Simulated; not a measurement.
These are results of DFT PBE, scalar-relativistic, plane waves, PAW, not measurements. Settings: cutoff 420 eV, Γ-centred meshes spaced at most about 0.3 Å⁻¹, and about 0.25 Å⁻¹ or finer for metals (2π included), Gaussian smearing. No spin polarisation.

All energies are static (0 K, no zero-point motion).

Two forms of ZrGa₂SiTe₂ were relaxed alike.

A.

```cif
data_structure
_symmetry_space_group_name_H-M 'P-3m1'
_symmetry_Int_Tables_number 164
_cell_length_a 4.0100
_cell_length_b 4.0100
_cell_length_c 11.4687
_cell_angle_alpha 90.000
_cell_angle_beta 90.000
_cell_angle_gamma 120.000
_cell_volume 159.71
loop_
_atom_site_label
_atom_site_type_symbol
_atom_site_symmetry_multiplicity
_atom_site_Wyckoff_symbol
_atom_site_fract_x
_atom_site_fract_y
_atom_site_fract_z
_atom_site_occupancy
Zr1 Zr 1 a 0.00000 0.00000 0.00000 1
Ga1 Ga 2 d 0.66667 0.33333 0.59637 1
Si1 Si 1 b 0.00000 0.00000 0.50000 1
Te1 Te 2 d 0.66667 0.33333 0.84520 1
```

B.

```cif
data_structure
_symmetry_space_group_name_H-M 'Pmm2'
_symmetry_Int_Tables_number 25
_cell_length_a 3.9458
_cell_length_b 4.0915
_cell_length_c 8.9654
_cell_angle_alpha 90.000
_cell_angle_beta 90.000
_cell_angle_gamma 90.000
_cell_volume 144.74
loop_
_atom_site_label
_atom_site_type_symbol
_atom_site_symmetry_multiplicity
_atom_site_Wyckoff_symbol
_atom_site_fract_x
_atom_site_fract_y
_atom_site_fract_z
_atom_site_occupancy
Zr1 Zr 1 d 0.50000 0.50000 0.84166 1
Ga1 Ga 1 d 0.50000 0.50000 0.17477 1
Ga2 Ga 1 c 0.50000 0.00000 0.59761 1
Si1 Si 1 c 0.50000 0.00000 0.32387 1
Te1 Te 1 a 0.00000 0.00000 0.96904 1
Te2 Te 1 b 0.00000 0.50000 0.59305 1
```

Task: Which is lower in energy, and by how much?

Result: A is lower, by 144 meV/atom. A has space group P-3m1 (No. 164), 26.6 Å³/atom and no gap on its mesh; B has space group Pmm2 (No. 25), 24.1 Å³/atom and no gap. Counting Si or Te atoms around Ga and Zr (for each partner element, those within 1.25 times its shortest distance or 1.15 times the sum of covalent radii, where it is the nearest in units of that sum or under 1.3; a slash parts the counts of unlike sites), A has Zr 6, Ga 4 and B has Zr 6, Ga 2/5. The lower one is the more open, so pressure narrows the difference. In A, around Zr lie 6 Te at 2.92 Å; Ga has 3 Si at 2.57 Å, 1 Te at 2.85 Å and 3 Ga at 3.20 Å; Si is surrounded by 6 Ga at 2.57 Å; Te has 1 Ga at 2.85 Å and 3 Zr at 2.92 Å. In B, Zr is surrounded by 6 Te at 2.98–3.06 Å and 3 Ga at 2.99–3.00 Å; Ga on its first site has 2 Si at 2.44 Å, 1 Zr at 2.99 Å and 4 Te at 3.39 Å; Si has 3 Ga at 2.44–2.45 Å; Te on its first site is surrounded by 4 Zr at 3.06 Å and 4 Ga at 3.39 Å; 2 more sites not described. Both come from invented guesses.

Spin–orbit coupling, which can matter for Te, is left out. Cells relaxed within their symmetry can be saddle points.
